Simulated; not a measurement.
BiPt (zincblende structure)

Computed with an electronic-structure code (plane waves, PAW, 420 eV cutoff): PBE, scalar-relativistic, no spin polarisation, Γ-centred 10×10×10 mesh, 0.05 eV Gaussian smearing; PAW files: the program's generated set soft_2.

```
Pt Bi
1.0
     0.00000    3.12088    3.12088
     3.12088    0.00000    3.12088
     3.12088    3.12088    0.00000
Pt Bi
1 1
Direct
  0.00000 0.00000 0.00000
  0.25000 0.25000 0.25000
```

The start was a prototype's sites filled with these elements. The Crystallography Open Database lists the compound in space group P63/mmc, so this is a trial structure.

Cell and atoms are those of this level's equilibrium.

```yaml
Space_group: F-43m (No. 216)
Volume: 30.40 Å³/atom
Band_gap: zero (metallic)
Bulk_modulus_Birch–Murnaghan: 67 GPa
Pressure_derivative_B0′: 3.9
```

(1) Fill in the density of states at the Fermi level (PBE).

(2) Estimate the formation energy from the elements (0 K, uncorrected) at this level of theory (PBE).

(3) Estimate the Bader charges at this level of theory (PBE).

Answers:

(1) 0.81 states/(eV·atom).

(2) 0.13 eV/atom (unstable against the elements).

(3) Pt -0.72; Bi 0.72 e.

With 33 valence electrons in the calculation's cell and no magnetic order, the bands, two electrons each, can't all be full or empty: band theory demands a metal. (Only strong correlation, outside this picture, could make a Mott insulator of it.)

Spin–orbit coupling, which matters for such heavy elements, is left out.

Cost: 8 of the runs behind this (PBE single point; inputs of 2 atoms) needed 1.8 to 20 s of wall time each (median 2.2 s), on 2 threads of Arm Neoverse V2. Launch command: `dft run input.yaml --threads 2 --pin off --max-ram 2662MiB --backend cpu --events-out ev --progress --plain --runs-dir out`. The hosts were shared with other jobs. The program was a development build.
